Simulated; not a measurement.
## Sc started on a Ti site in cubic perovskite SrTiO3, 40 atoms, charge −1

All numbers come from an electronic-structure code (PAW, plane waves, no spin–orbit coupling) at the single k point (¼, ¼, ¼) without its symmetry partners. The atoms were relaxed with PBEsol in a fixed cell; other functionals are single points on those atoms unless said otherwise. The valence top and gap of the host come from its small cell on a dense mesh, with the band extrema sought between the mesh points, lined up by the mean potential, PBEsol gap 1.85 eV, HSE06 gap 3.37 eV. The charge correction uses an assumed dielectric constant of 300.

Cell: a = 7.783 Å, b = 7.783 Å, c = 7.783 Å, α = 90.00°, β = 90.00°, γ = 90.00°.

Nearest atoms after relaxation, from the placed atom (for vacancies from the middle of the vacant sites): O at 2.03 Å, O at 2.03 Å, O at 2.04 Å, O at 2.04 Å, O at 2.05 Å, O at 2.05 Å, Sr at 3.33 Å, Sr at 3.34 Å.

Chemical potentials μ are those of reference phases of the elements at zero temperature by the same functional (the usual solids, diamond for C, grey Sn, and the molecules H2, N2, O2, F2, Cl2, Br2 and S8).

| functional | E(defect) − E(host) − Σ nμ + q·E_VBM (eV) | monopole (eV) | alignment (eV) | formation energy at E_F = VBM (eV) | moment (μB) | wall time, shared host |
| --- | --- | --- | --- | --- | --- | --- |
| PBEsol | 1.63 | 0.01 | 0.11 | 1.75 | 0 (no spin) | 9.4 s on NVIDIA GB300 (relaxation) |

Estimate the formation energy and moment that HSE06 gives on these atoms.

2.85 eV at E_F = VBM (2.72 eV before the monopole term 0.01 eV and the alignment 0.12 eV), moment 0 (no spin).

How does the monopole term follow by hand for this cubic cell?

q²·α·e²/(4πε₀)/(2εL) with the Madelung constant α = 2.837 and e²/4πε₀ = 14.40 eV·Å: 1 × 2.837 × 14.40 / (2 × 300 × 7.783) = 0.01 eV.

HSE06 one-electron levels near the gap (the ten most localised at most), from the host's valence top, not corrected for the charge's images:

```
level (eV)  spin  filling  atoms sharing it  element of the atom with most weight
     -0.27  both     2.00              16.6                                spread
     -0.26  both     2.00              18.5                                spread
     -0.25  both     2.00              18.8                                spread
```

All elements are taken at their own reference at once; growth conditions shift these energies, within the limits that competing phases set.

The ideal cubic host may itself distort, and that gain is in these energies.

One k point and a cell of this size can leave errors of several tenths of an eV in such numbers.
